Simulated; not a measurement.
Method: DFT PBE, scalar-relativistic, plane waves, PAW. All cells share a 420 eV cutoff and Γ-centred k meshes spaced about 0.3 Å⁻¹ or finer (0.25 for metals, 2π included). No spin polarisation.

Relaxed structures of Hg2TeF2, with energies over the first row. Coordination counts F or Te atoms around Hg (for each partner element, those within 1.25 times its shortest distance or 1.15 times the sum of covalent radii, where it is the nearest in units of that sum or under 1.3; a plus sign parts groups by distance over the sum of covalent radii; the shortest distance is added where it exceeds 1.18 times the sum of covalent radii; a slash parts the counts of unlike sites).

```csv
#,form,sites,V (Å³/atom),coordination,ΔE (meV/atom)
1,P4_2/mnm,Hg 4e; Te 2b; F 4g,27.2,Hg 1,0
2,Pmm2,"Hg 1a, 1b; Te 1a; F 2h",23.5,Hg 2/1+4,3
3,I4/mmm,Hg 4e; Te 2a; F 4c,27.8,Hg 1 from 3.4 Å,18
4,P6/mmm,Hg 2c; Te 1a; F 2e,42.2,Hg 3 from 3.2 Å,46
5,Pbam,Hg 4g; Te 2a; F 4h,20.1,Hg 2+2+2,64
```

A further structure, relaxed alike:

```cif
data_structure
_symmetry_space_group_name_H-M 'P 1'
_symmetry_Int_Tables_number 1
_cell_length_a 6.9655
_cell_length_b 6.9655
_cell_length_c 6.9655
_cell_angle_alpha 40.902
_cell_angle_beta 40.902
_cell_angle_gamma 40.902
_cell_volume 130.78
loop_
_atom_site_label
_atom_site_type_symbol
_atom_site_fract_x
_atom_site_fract_y
_atom_site_fract_z
_atom_site_occupancy
Hg1 Hg 0.23220 0.23220 0.23220 1
Hg2 Hg 0.77132 0.77132 0.77132 1
Te1 Te 0.91024 0.91024 0.91024 1
F1 F 0.10812 0.10812 0.10812 1
F2 F 0.66382 0.66382 0.66382 1
```

**Question.** Where does it fall in the ranking, and at what energy?

**Answer.** It is the lowest, 95 meV/atom below row 1, with space group R3m (No. 160) and 26.2 Å³/atom. The shortest distance is 2.06 Å (Hg–F) in this cell and 2.14 Å (Te–F) in row 1. Hg on its first site has 1 F at 2.37 Å and 3 Te at 2.82 Å; Hg on its second site is surrounded by 1 F at 2.06 Å, 1 Te at 2.66 Å and 3 F at 2.81 Å; Te is surrounded by 1 Hg at 2.66 Å, 3 Hg at 2.82 Å and 3 F at 3.26 Å; around F on its first site lie 1 Hg at 2.37 Å and 3 Hg at 2.81 Å; 1 more site not described.

The k mesh leaves some 4 meV/atom of noise in the energy of each metallic cell. Weakly bound directions are ill-defined at this level, which has no dispersion term (R3m, Pmm2, P6/mmm), and this can change margins and order among such cells. Spin–orbit coupling, which can matter for Hg and Te, is left out. Cells relaxed within their symmetry can be saddle points. Some structure types and database cells were kept out of the candidates from the start, so a known form may be missing.

Time and hardware: 6 of the runs behind this (PBE cell relaxation; inputs of 5 to 10 atoms) took 19 s to 13 min of wall time each (median 4.7 min), on one thread of Arm Neoverse V2. Launch command: `dft run input.yaml --threads 1 --pin off --max-ram 2560MiB --backend cpu --events-out ev --progress --plain --runs-dir out`. The hosts were shared, and the program was a development build.
